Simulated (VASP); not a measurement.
# Pb: generalised stacking fault

Pb, Fm-3m (no. 225), 9 atoms in the cell. RPBE, constrained relaxations along a path; PAW potentials Pb_d (PBE set).

Path: generalised stacking fault, a/6<112> on {111}; Layers in the cell: 9.

## Input

INCAR:
```
ALGO = Normal
EDIFF = 1E-6
EDIFFG = -0.02
ENCUT = 300
GGA = RP
IBRION = 2
ISIF = 2
ISMEAR = 1
ISYM = 2
KPAR = 8
LASPH = True
LCHARG = False
LREAL = False
LWAVE = False
NELM = 100
NSW = 100
POTIM = 0.5
PREC = Normal
SIGMA = 0.2
```

KPOINTS:
```
k-points
0
Gamma
  14 14 2
```

POSCAR.step1:
```
Pb
1.0
    3.5002068511      0.0000000000      0.0000000000
    1.7501034256      3.0312680516      0.0000000000
    0.0000000000      0.0000000000     25.7211623385
Pb
9
Selective dynamics
Direct
    0.3333333333      0.3333333333      0.0000000000  F F T
   -0.3333333333      0.6666666667      0.1111111111  F F T
    0.0000000000      0.0000000000      0.2222222222  F F T
    0.3333333333      0.3333333333      0.3333333333  F F T
   -0.3333333333      0.6666666667      0.4444444444  F F T
    0.0000000000      0.0000000000      0.5555555556  F F T
    0.3333333333      0.3333333333      0.6666666667  F F T
   -0.3333333333      0.6666666667      0.7777777778  F F T
    0.0000000000      0.0000000000      0.8888888889  F F T
```

POSCAR.step2:
```
Pb
1.0
    3.5002068511      0.0000000000      0.0000000000
    1.7501034256      3.0312680516      0.0000000000
    0.3500206851      0.2020845368     25.7211623385
Pb
9
Selective dynamics
Direct
    0.3333333333      0.3333333333      0.0000000000  F F T
   -0.3407407407      0.6592592593      0.1111111111  F F T
   -0.0148148148     -0.0148148148      0.2222222222  F F T
    0.3111111111      0.3111111111      0.3333333333  F F T
   -0.3629629630      0.6370370370      0.4444444444  F F T
   -0.0370370370     -0.0370370370      0.5555555556  F F T
    0.2888888889      0.2888888889      0.6666666667  F F T
   -0.3851851852      0.6148148148      0.7777777778  F F T
   -0.0592592593     -0.0592592593      0.8888888889  F F T
```

POSCAR.step3:
```
Pb
1.0
    3.5002068511      0.0000000000      0.0000000000
    1.7501034256      3.0312680516      0.0000000000
    0.7000413702      0.4041690735     25.7211623385
Pb
9
Selective dynamics
Direct
    0.3333333333      0.3333333333      0.0000000000  F F T
   -0.3481481481      0.6518518519      0.1111111111  F F T
   -0.0296296296     -0.0296296296      0.2222222222  F F T
    0.2888888889      0.2888888889      0.3333333333  F F T
   -0.3925925926      0.6074074074      0.4444444444  F F T
   -0.0740740741     -0.0740740741      0.5555555556  F F T
    0.2444444444      0.2444444444      0.6666666667  F F T
   -0.4370370370      0.5629629630      0.7777777778  F F T
   -0.1185185185     -0.1185185185      0.8888888889  F F T
```

POSCAR.step4:
```
Pb
1.0
    3.5002068511      0.0000000000      0.0000000000
    1.7501034256      3.0312680516      0.0000000000
    0.8750517128      0.5052113419     25.7211623385
Pb
9
Selective dynamics
Direct
    0.3333333333      0.3333333333      0.0000000000  F F T
   -0.3518518519      0.6481481481      0.1111111111  F F T
   -0.0370370370     -0.0370370370      0.2222222222  F F T
    0.2777777778      0.2777777778      0.3333333333  F F T
   -0.4074074074      0.5925925926      0.4444444444  F F T
   -0.0925925926     -0.0925925926      0.5555555556  F F T
    0.2222222222      0.2222222222      0.6666666667  F F T
   -0.4629629630      0.5370370370      0.7777777778  F F T
   -0.1481481481     -0.1481481481      0.8888888889  F F T
```

POSCAR.step5:
```
Pb
1.0
    3.5002068511      0.0000000000      0.0000000000
    1.7501034256      3.0312680516      0.0000000000
    1.0500620553      0.6062536103     25.7211623385
Pb
9
Selective dynamics
Direct
    0.3333333333      0.3333333333      0.0000000000  F F T
   -0.3555555556      0.6444444444      0.1111111111  F F T
   -0.0444444444     -0.0444444444      0.2222222222  F F T
    0.2666666667      0.2666666667      0.3333333333  F F T
   -0.4222222222      0.5777777778      0.4444444444  F F T
   -0.1111111111     -0.1111111111      0.5555555556  F F T
    0.2000000000      0.2000000000      0.6666666667  F F T
   -0.4888888889      0.5111111111      0.7777777778  F F T
   -0.1777777778     -0.1777777778      0.8888888889  F F T
```

POSCAR.step6:
```
Pb
1.0
    3.5002068511      0.0000000000      0.0000000000
    1.7501034256      3.0312680516      0.0000000000
    1.4000827405      0.8083381471     25.7211623385
Pb
9
Selective dynamics
Direct
    0.3333333333      0.3333333333      0.0000000000  F F T
   -0.3629629630      0.6370370370      0.1111111111  F F T
   -0.0592592593     -0.0592592593      0.2222222222  F F T
    0.2444444444      0.2444444444      0.3333333333  F F T
   -0.4518518519      0.5481481481      0.4444444444  F F T
   -0.1481481481     -0.1481481481      0.5555555556  F F T
    0.1555555556      0.1555555556      0.6666666667  F F T
   -0.5407407407      0.4592592593      0.7777777778  F F T
   -0.2370370370     -0.2370370370      0.8888888889  F F T
```

POSCAR.step7:
```
Pb
1.0
    3.5002068511      0.0000000000      0.0000000000
    1.7501034256      3.0312680516      0.0000000000
    1.7501034256      1.0104226839     25.7211623385
Pb
9
Selective dynamics
Direct
    0.3333333333      0.3333333333      0.0000000000  F F T
   -0.3703703704      0.6296296296      0.1111111111  F F T
   -0.0740740741     -0.0740740741      0.2222222222  F F T
    0.2222222222      0.2222222222      0.3333333333  F F T
   -0.4814814815      0.5185185185      0.4444444444  F F T
   -0.1851851852     -0.1851851852      0.5555555556  F F T
    0.1111111111      0.1111111111      0.6666666667  F F T
   -0.5925925926      0.4074074074      0.7777777778  F F T
   -0.2962962963     -0.2962962963      0.8888888889  F F T
```

Commands (each step's output is kept before the next begins):
```
cat potpaw_PBE.64/Pb_d/POTCAR > POTCAR
# POSCAR: c tilted by 0 of a/6<112> on {111}
cp POSCAR.step1 POSCAR
mpirun -np 8 vasp_std > vasp.out
# POSCAR: c tilted by 0.2 of a/6<112> on {111}
cp POSCAR.step2 POSCAR
mpirun -np 8 vasp_std > vasp.out
# POSCAR: c tilted by 0.4 of a/6<112> on {111}
cp POSCAR.step3 POSCAR
mpirun -np 8 vasp_std > vasp.out
# POSCAR: c tilted by 0.5 of a/6<112> on {111}
cp POSCAR.step4 POSCAR
mpirun -np 8 vasp_std > vasp.out
# POSCAR: c tilted by 0.6 of a/6<112> on {111}
cp POSCAR.step5 POSCAR
mpirun -np 8 vasp_std > vasp.out
# POSCAR: c tilted by 0.8 of a/6<112> on {111}
cp POSCAR.step6 POSCAR
mpirun -np 8 vasp_std > vasp.out
# POSCAR: c tilted by 1 of a/6<112> on {111}
cp POSCAR.step7 POSCAR
mpirun -np 8 vasp_std > vasp.out
```

## Result

- Unstable fault energy (mJ/m²): 79
- Energy at the end of the slip (mJ/m²): 60
- Ionic steps, all stages: 28
- Electronic steps, all stages: 236

Energy along the slip:

| Share of the slip | Fault energy (mJ/m²) |
|---|---|
| 0 | 0 |
| 0.2 | 25 |
| 0.4 | 62 |
| 0.5 | 73 |
| 0.6 | 79 |
| 0.8 | 73 |
| 1 | 60 |

Limits: the faults repeat once a cell, and the in-plane lattice is that of the given cell.

VASP 6.6.1 took 1908 s on 8 cores (Intel Xeon 6975P-C (Granite Rapids)), a shared host.
